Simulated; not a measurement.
# Relaxing rhenium (omega (AlB2-type))

Theory: DFT, revPBE, plane waves (420 eV) with PAW, scalar-relativistic. The PAW files were generated under PBE, with cores re-solved for the functional.

k-point mesh 8×8×12, Fermi-Dirac smearing 0.1 eV, no spin polarisation. Cell and atoms relax.

Starting structure:

```yaml
crystal:
  lattice:
    - [4.3646887072, 0.0, 0.0]
    - [-2.1823443536, 3.7799313, 0.0]
    - [0.0, 0.0, 2.6755541775]
  atoms:
    - { symbol: Re, position: [0.0, 0.0, 0.0] }
    - { symbol: Re, position: [0.3333333333, 0.6666666667, 0.5] }
    - { symbol: Re, position: [0.6666666667, 0.3333333333, 0.5] }
hamiltonian:
  xc: revpbe
  pseudopotentials:
    kind: paw
    paw:
      Re: "pseudopotentials/Re.paw"
basis:
  ecutwfc: 420
  fft_grid_basis: typed
kpoints:
  mp_grid: { grid: [8, 8, 12], shift: [0, 0, 0] }
magnetization:
  spin_polarized: false
scf:
  occupations: { method: fermi_dirac, width: 0.1 }
relax:
  max_steps: 60
  f_tol: 0.01
  cell: {}
```

**Question.** What cell does the relaxation end in?

**Answer.** P6/mmm with a = 4.391 Å, c = 2.752 Å (c/a = 0.627); 15.32 Å³ per atom against 14.71 at the start (4.1 %).

**Question.** How much energy does the relaxation gain?

**Answer.** 33.0 meV per atom.

Path of the relaxation (the plane waves are chosen anew near the end, which can shift the energy a little):

```tsv
step	E − E(final) (meV/atom)	V (Å³/atom)	P (GPa)	max force (eV/Å)
0	32.97	14.714	14.54	0.000
1	1.21	15.284	0.66	0.000
2	0.73	15.321	-0.07	0.000
3	0.69	15.320	-0.01	0.000
4	0.00	15.320	-0.01	0.000
```

Cost: the revPBE relaxation behind this (3 atoms in its input) needed 11 s of wall time on 2 threads of Arm Neoverse V2. Command: `dft run input.yaml --threads 2 --pin off --max-ram 5120MiB --backend cpu --events-out ev --progress --plain --runs-dir out`. The host was shared, so the time is rough. The program was a development build.
